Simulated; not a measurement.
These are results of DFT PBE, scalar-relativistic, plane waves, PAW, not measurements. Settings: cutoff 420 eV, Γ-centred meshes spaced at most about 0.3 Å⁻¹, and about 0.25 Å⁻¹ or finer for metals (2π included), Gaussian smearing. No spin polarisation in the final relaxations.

Temperature and zero-point effects are left out.

Two relaxed structures of LaGe2:

A. Space group Fm-3m (No. 225), cubic, a = 7.031 Å. La has 8 Ge at 3.04 Å; Ge has 4 La at 3.04 Å and 6 Ge at 3.52 Å.

B. Space group Fd-3m (No. 227), cubic, a = 8.174 Å. Around La lie 12 Ge at 3.39 Å and 4 La at 3.54 Å; Ge has 6 Ge at 2.89 Å and 6 La at 3.39 Å.

Question: Which is lower in energy, and by how much?

Answer: B is lower, by 0.38 eV/atom. A has the fluorite type, space group Fm-3m (No. 225), 29.0 Å³/atom and no gap on its mesh; B has the cubic Laves (C15) type, space group Fd-3m (No. 227), 22.8 Å³/atom and no gap. Counting Ge atoms around La (those within 1.25 times the shortest such distance or 1.15 times the sum of covalent radii), A has La 8 and B has La 12. The denser one is the lower, and pressure would at first widen the difference. Both come from invented guesses. A third cell relaxed alike, in P6/mmm, lies 183 meV/atom below the lower of the two.

Cells relaxed within their symmetry can be saddle points.

Timing: 3 of the runs behind this (PBE cell relaxation; inputs of 3 to 6 atoms) took 25 s to 2.8 min of wall time each, on one thread of Intel Xeon Platinum 8259CL (Skylake/Cascade Lake). Launch command: `dft run input.yaml --threads 1 --pin off --max-ram 2560MiB --backend cpu --events-out ev --progress --plain --runs-dir out`. The hosts were shared, so the times are rough. The program was a development build.
